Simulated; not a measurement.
# Na₂PdF₆, settings compared

Input:

```yaml
crystal:
  lattice:
    - [5.295911, 0.0, 0.0]
    - [-2.647956, 4.586396, 0.0]
    - [0.0, 0.0, 4.32325]
  atoms:
    - { symbol: F, position: [0.15, 0.85, 0.24] }
    - { symbol: F, position: [0.15, 0.3, 0.24] }
    - { symbol: F, position: [0.7, 0.85, 0.24] }
    - { symbol: F, position: [0.85, 0.15, 0.76] }
    - { symbol: F, position: [0.3, 0.15, 0.76] }
    - { symbol: F, position: [0.85, 0.7, 0.76] }
    - { symbol: Pd, position: [0.0, 0.0, 0.0] }
    - { symbol: Na, position: [0.6667, 0.3333, 0.7] }
    - { symbol: Na, position: [0.3333, 0.6667, 0.3] }
  symmetry: { tolerance: 0.0003 }
kpoints:
  mp_grid: { grid: [4, 4, 4], shift: [0, 0, 0] }
magnetization:
  spin_polarized: false
scf:
  occupations: { method: gaussian, width: 0.1383 }
hamiltonian:
  pseudopotentials: { kind: paw }
  xc: pbe
basis:
  ecutwfc: 420
output:
  forces: true
  stress: true
  eigenvalues: true
```

The command:

```bash
dft run input.yaml --threads 1 --pin off --max-ram 2560MiB --backend cpu --events-out ev --progress --plain --runs-dir out
```

Origin of the cell: a known structure type with other elements, at an estimated volume, so it need not be a known compound.

Output of this run (shortened):

```
Warning: the atoms were moved onto the symmetric positions of the space group found under crystal.symmetry.tolerance 3.0e-4 (fractional; no operation is sought that the atoms, as they stand i […]
Pseudopotentials: kind: paw
Pseudopotential: F, paw, valence charge 7, recommended cutoff 420 eV (normal), F.paw
Pseudopotential: Pd, paw, valence charge 18, recommended cutoff 420 eV (normal), Pd.paw
Pseudopotential: Na, paw, valence charge 9, recommended cutoff 420 eV (normal), Na.paw
Functional definition: PBE
  exchange = pbe_x(kappa = kappa, mu = beta*pi^2/3)
  correlation = pbe_c(beta = beta)
Crystal: 9 atoms, lattice volume = 105.008 Å³
Basis set: ecut = 420 eV, 2037 PW (Γ), exchange–correlation on 72×72×60 points (8 copies of the dense FFT grid, shifted against one another)
Bands: 48, of which v1, the nominal top of the filled ones, is band 39 counted from 1 (38 counted from 0)
Symmetry: 12 space group operations
[… 8 lines left out …]
Initial density: superposition of atomic densities (neutral atoms: chi_scale 0, normalization atom), corrected by the library's trained network
Functional: x = pbe(κ = 0.804, μ = 0.219515), c = pbe(β = 0.066725)
SCF iter   1: F=—  HF=-14786.840228 eV  Δρ=1.04e-2  dr2=1.69e-1  defer=9
SCF iter   2: F=—  HF=-14786.797832 eV  Δρ=4.34e-3  dr2=1.83e-2  defer=23
SCF iter   3: F=—  HF=-14786.792390 eV  Δρ=1.77e-3  dr2=5.40e-3  defer=11
SCF iter   4: F=—  HF=-14786.791094 eV  Δρ=6.15e-4  dr2=6.25e-4  defer=11
SCF iter   5: F=—  HF=-14786.791083 eV  Δρ=2.09e-4  dr2=5.53e-5  defer=11
SCF iter   6: F=—  HF=-14786.791065 eV  Δρ=4.77e-5  dr2=1.87e-6  defer=11
SCF iter   7: F=-14786.791069 eV  HF=-14786.791069 eV  Δρ=8.89e-6  dr2=6.95e-8
SCF 1 converged in 7 iterations: F = -14786.791069 eV  dr2 = 6.95e-8
SCF converged after 7 iterations
Free energy (F): -14786.791069 eV
Harris-Foulkes:  -14786.791069 eV  (|F-HF|=1.51e-7)
Internal energy: -14786.791069 eV  (E = F + TS)
E sigma→0 (E₀):  -14786.791069 eV
Fermi energy:    7.120545 eV
--- Per-component energies (eV) ---
  E_band       = -980.174836
  E_kinetic    = 2034.863764
  E_local      = -10366.967130  (includes V_loc(G=0)·N_el)
  E_nonlocal   = 900.742016
  E_hartree    = 4096.440883
  E_xc         = -734.052768
  E_vxc        = -937.578582  (∫ρ·V_xc dr)
  E_paw        = -5483.054379  (= ΣΔE_a)
  E_vpaw       = -804.137880  (= ΣTr[D̂ρ^β])
  E_aug_tail   = 0.012877  (compensation charges beyond the density's cutoff)
  E_ewald      = -5234.776332
  E_smearing   = -0.000000  (= −TS)
  Σ components = -14786.791069   (vs F -14786.791069, Δ=0.00e0)
--- Forces (eV/Å), atoms counted from 1 ---
  atom   1  F      0.770760    -0.444998     2.822757
  atom   2  F     -0.000000     0.889997     2.822757
  atom   3  F     -0.770760    -0.444998     2.822757
  atom   4  F     -0.770760     0.444998    -2.822757
  atom   5  F      0.770760     0.444998    -2.822757
  atom   6  F      0.000000    -0.889997    -2.822757
  atom   7  Pd     0.000000    -0.000000     0.000000
  atom   8  Na    -0.000000     0.000000    -2.978939
  atom   9  Na     0.000000    -0.000000     2.978939
  max |Σ_I F_I| component: 2.22e-16 eV/Å
--- Stress (GPa, compression-positive) ---
       86.152892      -0.000000       0.000000
       -0.000000      86.152892      -0.000000
        0.000000      -0.000000      48.891093
  P = ⅓ Tr σ = 73.7323 GPa (737.323 kbar)
```

The same input was run again with these changes:

1. `basis.ecutwfc` 420 → "800 eV"; `scf.eigensolver.kind` default → davidson
2. `scf.initial_density.chi_scale` default → 0.3; `scf.eigensolver.kind` default → davidson; `basis.precision` default → f64
3. `basis.xc_grid` default → 2
4. `ENCUT` default → 60; `scf.max_iter` default → 50

```
 run            end  SCF iterations  P (GPa)  max force component (eV/Å)  moment (μB)  ΔE(σ→0) (meV/atom)
base      converged               7    73.73                       2.979            –                   0
   1      converged               8    73.66                       2.977            –               -6.30
   2      converged              10    73.73                       2.979            –                0.00
   3      converged               7    73.73                       2.979            –                0.00
   4  input refused               0        –                           –            –                   –
```

Energies are compared only where functional, datasets, charge and starting cell are the same.

Caveats of the base run: the given cell is far from equilibrium, with atoms too close or a volume far off.

Time of the base run: 6.6 s on 1 thread of Intel(R) Xeon(R) Platinum 8259CL CPU @ 2.50GHz (Skylake/Cascade Lake) (shared host), peak memory 0.46 GiB, from the program's own first density.
